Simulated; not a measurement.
# Si started in the widest void in α-quartz SiO2, 73 atoms, charge 0

All numbers come from an electronic-structure code (PAW, plane waves, no spin–orbit coupling) at the single k point (¼, ¼, ¼) without its symmetry partners. The atoms were relaxed with PBEsol in a fixed cell; other functionals are single points on those atoms unless said otherwise. The valence top and gap of the host come from its small cell on a dense mesh, with the band extrema sought between the mesh points, lined up by the mean potential, PBEsol gap 5.72 eV, HSE06 gap 7.67 eV.

Cell: a = 9.902 Å, b = 9.902 Å, c = 10.886 Å, α = 90.00°, β = 90.00°, γ = 120.00°.

Nearest atoms after relaxation, from the placed atom (for vacancies from the middle of the vacant sites): O at 1.94 Å, O at 1.94 Å, Si at 2.40 Å, Si at 2.40 Å, O at 2.67 Å, O at 2.67 Å, O at 2.82 Å, O at 2.82 Å.

Chemical potentials μ are those of reference phases of the elements at zero temperature by the same functional (the usual solids, diamond for C, grey Sn, and the molecules H2, N2, O2, F2, Cl2, Br2 and S8).

```tsv
functional	E(defect) − E(host) − Σ nμ + q·E_VBM (eV)	monopole (eV)	alignment (eV)	formation energy at E_F = VBM (eV)	moment (μB)	wall time, shared host
PBEsol	5.56	0.00	0.00	5.56	0 (no spin)	59 s on NVIDIA H100 (relaxation)
HSE06	6.47	0.00	0.00	6.47	0 (no spin)	53 s on NVIDIA H100
```

HSE06 one-electron levels near the gap (the ten most localised at most), from the host's valence top:

| level (eV) | spin | filling | atoms sharing it | element of the atom with most weight |
| --- | --- | --- | --- | --- |
| -0.21 | both | 2.00 | 31.4 | spread |
| -0.09 | both | 2.00 | 28.7 | spread |
| -0.05 | both | 2.00 | 22.3 | spread |
| 0.02 | both | 2.00 | 17.1 | O |
| 0.05 | both | 2.00 | 18.5 | O |
| 0.25 | both | 2.00 | 9.7 | O |
| 0.29 | both | 2.00 | 8.9 | O |
| 1.43 | both | 2.00 | 6.5 | Si |
| 3.50 | both | 2.00 | 5.7 | Si |
| 7.55 | both | 0.00 | 5.6 | Si |

All elements are taken at their own reference at once; growth conditions shift these energies, within the limits that competing phases set.

One k point and a cell of this size can leave errors of several tenths of an eV in such numbers.
